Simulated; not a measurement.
## What a trial cell of Cd3O relaxes into

Computed with an electronic-structure code, DFT PBE, scalar-relativistic, plane waves, PAW. Cutoff 420 eV, Γ-centred k mesh, Gaussian smearing, no spin polarisation in the final step.

The start puts Cd3O on the anti-AlF3 structure type (R-3c, No. 167), with O in place of Al, Cd in place of F, at a guessed volume.

```
CELL_PARAMETERS angstrom
3.09599 1.78747 5.21019
-3.09599 1.78747 5.21019
0.00000 -3.57494 5.21019
ATOMIC_POSITIONS crystal
Cd 0.17750 0.32250 0.75000
Cd 0.75000 0.17750 0.32250
Cd 0.32250 0.75000 0.17750
Cd 0.82250 0.67750 0.25000
Cd 0.25000 0.82250 0.67750
Cd 0.67750 0.25000 0.82250
O 0.50000 0.50000 0.50000
O 0.00000 0.00000 0.00000
```

Steps on the 3×3×3 mesh (8 atoms). 9 of 9 steps are shown, and the free energy counts from the last. Trial steps that were taken back and renewals of the plane-wave basis can be among the rows.

| step | ΔF (meV/atom) | V (Å³/atom) | P (GPa) | largest force component (eV/Å) |
| --- | --- | --- | --- | --- |
| 1 | 355.2 | 21.62 | 6.07 | 0.740 |
| 2 | 232.7 | 22.85 | -0.08 | 0.565 |
| 3 | 146.3 | 22.44 | -2.29 | 0.429 |
| 4 | 61.3 | 21.07 | -2.82 | 0.289 |
| 5 | 8.4 | 19.17 | -0.39 | 0.017 |
| 6 | 0.5 | 18.91 | -0.08 | 0.025 |
| 7 | 2.2 | 18.70 | 0.95 | 0.026 |
| 8 | -2.2 | 18.88 | 0.08 | 0.001 |
| 9 | 0.0 | 18.88 | -0.06 | 0.001 |

A final relaxation ran on a 9×9×9 mesh. The relaxed crystal, R-3c (No. 167):

```cif
data_structure
_symmetry_space_group_name_H-M 'R-3c:H'
_symmetry_Int_Tables_number 167
_cell_length_a 5.8798
_cell_length_b 5.8798
_cell_length_c 15.2423
_cell_angle_alpha 90.000
_cell_angle_beta 90.000
_cell_angle_gamma 120.000
_cell_volume 456.35
loop_
_atom_site_label
_atom_site_type_symbol
_atom_site_symmetry_multiplicity
_atom_site_Wyckoff_symbol
_atom_site_fract_x
_atom_site_fract_y
_atom_site_fract_z
_atom_site_occupancy
Cd1 Cd 18 e 0.63497 0.66667 0.41667 1
O1 O 6 b 0.00000 0.00000 0.50000 1
```

```yaml
Volume_per_atom: 19.01 Å³
Density: 7.71 g/cm³
Energy_over_the_elements: -0.29 eV/atom
Gap_on_the_9×9×9_mesh: 0 eV (a metal)
```

Energies over the elements count from the elements' standard structures at the same level (O₂ as a molecule), with no empirical corrections.

The final run used a 9×9×9 mesh on its 8-atom cell and 0.10 eV smearing. For metals, differences of a few meV/atom aren't resolved.

A structure relaxed within its symmetry needn't be a true minimum.

Run times: 6 timed runs behind this (inputs of 2 to 8 atoms) needed 11 s to 6.1 min of wall time each (median 63 s), on one thread (processor not recorded). Of these: PBE single point, 36 s; PBE cell relaxation (3 runs), 86 s to 6.1 min each. Launch command of the longest: `dft run input.yaml --threads 1 --pin off --max-ram 2560MiB --backend cpu --events-out ev --progress --plain --runs-dir out`. This isn't a like-for-like benchmark. The program was a development build.
